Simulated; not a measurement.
## Notes on OsO2

```
Os O
1.0
     4.60164    0.00000    0.00000
     0.00000    4.60164    0.00000
     0.00000    0.00000    3.02489
Os O
2 4
Direct
  0.00000 0.00000 0.00000
  0.50000 0.50000 0.50000
  0.30400 0.30400 0.00000
  0.69600 0.69600 0.00000
  0.80400 0.19600 0.50000
  0.19600 0.80400 0.50000
```

The numbers come from plane-wave PAW DFT: PBE, with U_eff = 1.08 eV on Os d (all-electron-ortho-atomic projectors), collinear spin, 420 eV, 5×5×8 Γ-centred k points, gaussian occupations (width 0.0195 eV). Nothing was relaxed.


(1) Is the cell too large or too small?

(2) What do density and ELF say about some of the short contacts?

(3) How is the charge shared?

(4) Which atom feels the largest force, and which way?

(5) Is there a gap?

Origin: a known structure type with other elements, at an estimated volume, so it need not be a known compound.

Answers

(1) The pressure is 10.4 GPa (compression positive), so with the atoms held at these fractions the cell would first expand. The principal stresses 1.6, 1.6, 27.9 GPa differ, so its shape would change too.

(2) Os–O at 1.98 Å: least valence density 0.89 e/Å³ and ELF 0.24 there. These are pseudo-fields; inside the PAW spheres they differ from the all-electron ones.

(3) Bader charges in e: Os +1.92, O -0.96. In the mean Os gives up most and O takes most.

(4) The largest is on O6 (and as large on other atoms): 0.56 eV/Å, components (0.40, -0.40, 0.00). It makes 0° with the line to a nearest neighbour, Os2 at 1.98 Å, pointing towards it.

(5) It is a metal, with about 4.9 states/eV a cell as the mean within 0.25 eV of the Fermi level, mostly Os d (78 %) and O p (21 %).

The run behind this (6 atoms in its input) needed 78 s (wall time) on one thread (processor not recorded). The program was a development build.
